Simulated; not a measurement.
The calculation used DFT PBE, scalar-relativistic, plane waves, PAW. All cells share a 420 eV cutoff and Γ-centred k meshes spaced about 0.3 Å⁻¹ or finer (0.25 for metals, 2π included). No spin polarisation.

All energies are static (0 K, no zero-point motion).

Two relaxed structures of Rb3NbS3:

A. Space group P-62m (No. 189), hexagonal, a = 8.357 Å, c = 3.414 Å. Around Rb lie 2 S at 3.34 Å, 2 Rb at 3.41 Å, 4 S at 3.54 Å and 1 Nb at 3.58 Å; Nb has 6 S at 2.56 Å, 2 Nb at 3.41 Å and 3 Rb at 3.58 Å; around S lie 2 Nb at 2.56 Å, 4 S at 3.30–3.41 Å, 2 Rb at 3.34 Å and 4 Rb at 3.54 Å.

B. Space group R3m (No. 160), trigonal, a = 11.243 Å, c = 6.787 Å. Rb has 4 S at 3.38–3.58 Å, 2 S at 3.84 Å, 2 Nb at 4.04–4.26 Å and 4 Rb at 4.11 Å; Nb has 3 S at 2.28 Å and 6 Rb at 4.04–4.26 Å; S has 1 Nb at 2.28 Å, 4 Rb at 3.38–3.58 Å and 2 Rb at 3.84 Å.

Task: Which is lower in energy, and by how much?

Result: B is lower, by 48 meV/atom. A has space group P-62m (No. 189), 29.5 Å³/atom and no gap on its mesh; B has space group R3m (No. 160), 35.4 Å³/atom and a gap of 0.95 eV. Counting S atoms around Nb and Rb (those within 1.25 times the shortest such distance or 1.15 times the sum of covalent radii), A has Rb 6, Nb 6 and B has Rb 6, Nb 3. The lower one is the more open, so pressure narrows the difference. Both come from trial cells of a structure search.

Kohn–Sham gaps at this level usually fall short of measured ones. A magnetic state wasn't ruled out in cells without spin, among them P-62m. With atoms moved at random, A and B came back.

Wall time of the runs, where recorded: PBE cell relaxation (2 runs, 7 atoms), 93 s to 3.1 min each on one thread; PBE phonon run, 7.7 min on 3 threads. They ran on AMD EPYC 7R43 (Zen 3). Launch command of the longest: `dft run input.yaml --threads 3 --pin off --max-ram 7680MiB --backend cpu --events-out ev --progress --plain --runs-dir out`. This isn't a like-for-like benchmark. The hosts were shared with other jobs. The program was a development build.
